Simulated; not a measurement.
All numbers below come from DFT PBE, scalar-relativistic, plane waves, PAW. Settings: cutoff 420 eV, Γ-centred meshes spaced at most about 0.3 Å⁻¹, and about 0.25 Å⁻¹ or finer for metals (2π included), Gaussian smearing. No spin polarisation.

These are static total energies at zero pressure.

Two forms of Al2H3 were relaxed alike.

1.

```xyz
5
Lattice="2.5633 1.4799 1.9609 -2.5633 1.4799 1.9609 0.0000 -2.9598 1.9609" Properties=species:S:1:pos:R:3 pbc="T T T"
Al    0.0000    0.0000    1.4816
Al    0.0000    0.0000    4.4011
H     0.7052   -1.2215    2.9414
H     0.7052    1.2215    2.9414
H    -1.4105    0.0000    2.9414
```

2.

```xyz
10
Lattice="5.9563 -1.3628 0.0000 5.9563 1.3628 0.0000 -1.7684 0.0000 6.5951" Properties=species:S:1:pos:R:3 pbc="T T T"
Al    1.6674    0.0000    4.3049
Al    5.2119    0.0000    4.9374
Al    4.2726    0.0000    1.8144
Al    1.3689    0.0000    0.7580
H     3.1936    0.0000    0.4697
H    11.1691    0.0000    1.0562
H     9.3841    0.0000    2.5339
H     5.3373    0.0000    3.1368
H     3.4024    0.0000    4.8451
H     1.4885    0.0000    2.5241
```

Problem. Which form is favoured at zero pressure, and by what margin per atom?

Solution. Cell 2 is lower, by 218 meV/atom. Cell 1 has space group R32 (No. 155), 8.9 Å³/atom and no gap on its mesh; cell 2 has space group Cm (No. 8), 10.7 Å³/atom and no gap. Counting H atoms around Al (those within 1.25 times the shortest such distance or 1.15 times the sum of covalent radii; a plus sign parts nearer from farther groups; a slash parts the counts of unlike sites), cell 1 has Al 6 and cell 2 has Al 2/2+1/6. The lower one is the more open, so pressure narrows the difference. Even the lower one lies +0.17 eV/atom against the reference forms of the elements (uncorrected), so neither is stable at this level. In cell 1, around Al lie 6 H at 1.94–2.03 Å; H has 4 Al at 1.94–2.03 Å, 2 H at 2.03 Å and 2 H at 2.44 Å. In cell 2, Al on its first site is surrounded by 2 H at 1.79–1.82 Å; around Al on its second site lie 2 H at 1.80–1.81 Å; around H on its first site lie 1 Al at 1.72 Å and 1 Al at 1.85 Å; 7 more sites not described. Origin: cell 1, invented; cell 2, invented, then shaken at random and relaxed again.

With hydrogen, zero-point motion can shift such differences by 10 meV/atom or more. Cells relaxed within their symmetry can be saddle points.
